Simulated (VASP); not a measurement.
Crystal: CdBr2.

```
CELL_PARAMETERS angstrom
0.00000 3.55719 3.55719
3.55719 0.00000 3.55719
3.55719 3.55719 0.00000
ATOMIC_POSITIONS crystal
Cd 0.00000 0.00000 0.00000
Br 0.25000 0.25000 0.25000
Br 0.75000 0.75000 0.75000
```

The cell was built by a generator and needn't be a form met in nature.

The cell isn't the ideal one: hydrostatic strain +2.5%.

Base run:

| Quantity | Value |
| --- | --- |
| Program | VASP 6.6.1 |
| Functional | r2SCAN |
| Potentials or basis | VASP PAW PBE potentials, release 64 (Cd, Br) |
| Cutoff | 520 eV |
| k mesh | 6 × 6 × 6 |
| Occupations | fermi-dirac, width 0.02 eV |
| Spin | no spin polarisation |

Its results: band gap on the k mesh 0.70 eV, indirect (least direct gap 1.52 eV); pressure -2.7 GPa.

Task: The run is repeated on the same cell with these changes: functional from r2SCAN to PBE. What comes out?

Result: Band gap on the k mesh 0.14 eV, indirect (least direct gap 0.94 eV); pressure -1.4 GPa.

r2SCAN gives the wider gap, since meta-GGAs in the generalised Kohn-Sham scheme recover part of the derivative discontinuity.

Caveats: the PAW data sets were made with another functional, which shifts forces and pressure a little (some runs).

A k mesh can miss the band edges.

Wall time of the runs with 3 atoms in the input: PBE single point, 25 s; r2SCAN single point, 96 s. They ran on one MPI rank of Intel Xeon Platinum 8559C (Emerald Rapids). Launch command: `mpirun -np 1 vasp_std > vasp.out`. Each time covers all that its run computed. The hosts were shared with other jobs.
